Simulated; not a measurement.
## O started at a second open point in α-quartz SiO2, 73 atoms, charge 0

All numbers come from an electronic-structure code (PAW, plane waves, no spin–orbit coupling) at the single k point (¼, ¼, ¼) without its symmetry partners. The atoms were relaxed with PBEsol in a fixed cell; other functionals are single points on those atoms unless said otherwise. The valence top and gap of the host come from its small cell on a dense mesh, with the band extrema sought between the mesh points, lined up by the mean potential, PBEsol gap 5.72 eV, HSE06 gap 7.67 eV.

Cell: a = 9.902 Å, b = 9.902 Å, c = 10.886 Å, α = 90.00°, β = 90.00°, γ = 120.00°.

Nearest atoms after relaxation, from the placed atom (for vacancies from the middle of the vacant sites): O at 1.47 Å, Si at 1.66 Å, O at 2.45 Å, Si at 2.48 Å, O at 2.70 Å, O at 2.76 Å, O at 2.99 Å, O at 3.02 Å.

Chemical potentials μ are those of reference phases of the elements at zero temperature by the same functional (the usual solids, diamond for C, grey Sn, and the molecules H2, N2, O2, F2, Cl2, Br2 and S8).

```
functional  E(defect) − E(host) − Σ nμ + q·E_VBM (eV)  monopole (eV)  alignment (eV)  formation energy at E_F = VBM (eV)  moment (μB)            wall time, shared host
    PBEsol                                       1.96           0.00            0.00                                1.96  0 (no spin)  52 s on NVIDIA H100 (relaxation)
```

Question: Estimate the formation energy and moment that HSE06 gives on these atoms.

Answer: 2.32 eV at E_F = VBM, moment 0 (no spin).

HSE06 one-electron levels near the gap (the ten most localised at most), from the host's valence top:

```csv
level (eV),spin,filling,atoms sharing it,element of the atom with most weight
-0.29,both,2.00,36.2,spread
-0.24,both,2.00,35.7,spread
-0.22,both,2.00,33.1,spread
-0.11,both,2.00,38.2,spread
-0.06,both,2.00,35.4,spread
-0.03,both,2.00,32.9,spread
-0.01,both,2.00,35.1,spread
0.01,both,2.00,34.6,spread
0.04,both,2.00,30.5,spread
0.73,both,2.00,2.9,O
```

All elements are taken at their own reference at once; growth conditions shift these energies, within the limits that competing phases set.

One k point and a cell of this size can leave errors of several tenths of an eV in such numbers.
